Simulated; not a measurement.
**Li (Li (110), 1 layers): a single-point run**

Aim: a sound single-point run of Li (Li (110), 1 layers).

Computed with an electronic-structure code (DFT, PBE, PAW with the program's default frozen-core files, scalar-relativistic, unless a step's input says otherwise).

1 further run of the same task is left out (it didn't finish).

### 1 The structure to begin with

Symmetry: Cmmm, No. 65, orthorhombic system. The conventional cell has a = 3.431 Å, b = 4.852 Å, c = 20.000 Å, α = 90.00°, β = 90.00°, γ = 90.00°. Around Li (site symmetry mmm) lie 4 Li at 2.97 Å.

Structure file:

```cif
data_structure
_symmetry_space_group_name_H-M 'Cmmm'
_symmetry_Int_Tables_number 65
_cell_length_a 3.4308
_cell_length_b 4.8519
_cell_length_c 20.0000
_cell_angle_alpha 90.000
_cell_angle_beta 90.000
_cell_angle_gamma 90.000
_cell_volume 332.92
loop_
_atom_site_label
_atom_site_type_symbol
_atom_site_symmetry_multiplicity
_atom_site_Wyckoff_symbol
_atom_site_fract_x
_atom_site_fract_y
_atom_site_fract_z
_atom_site_occupancy
Li1 Li 2 d 0.00000 0.00000 0.50000 1
```

### 2 The run

Contents of input.yaml:

```yaml
crystal:
  lattice:
    - [2.9711636501, 0.0, 0.0]
    - [-0.9903878834, 2.8012399534, 0.0]
    - [0.0, 0.0, 20.0]
  atoms:
    - { symbol: Li, position: [0.0, 0.0, 0.5] }
kpoints:
  mp_grid: { grid: [12, 11, 2] }
scf:
  occupations: { method: fermi_dirac, width: 0.08 }
  max_iter: 100
hamiltonian:
  xc: pbe
  pseudopotentials: { kind: paw }
output:
  forces: true
  stress: true
  eigenvalues: true
  populations: true
efield:
  axis: 3
  amplitude: 0
  dipole_correction: true
```

Launch:

```
$ dft run input.yaml --threads 2 --pin off --max-ram 4096MiB --backend cpu --events-out ev --progress --plain --runs-dir out
```

Q: Will this input give a usable result? If not, why, and what should change?

The run converged and reported no error, with warnings (symmetry narrowed by mesh). Its log warns: «crystal.symmetry: narrowed to the stabiliser of the k-point mesh — unitary ops 4 → 2; excluded 2 operations that carry a point of the 12×11×2 mesh (shift [0, 0 ...»

The suspect setting: kpoints.mp_grid.grid is [12, 11, 2]. Unequal divisions along equivalent axes break the crystal's symmetry in the sampling.

The test: set kpoints.mp_grid.grid to [12, 12, 1].

Of two timed runs behind this, the shorter took 2 s of wall time and the longer 5.1 s, on 2 threads of Intel Xeon Platinum 8488C (Sapphire Rapids). The hosts were shared with other jobs. The program was a development build.
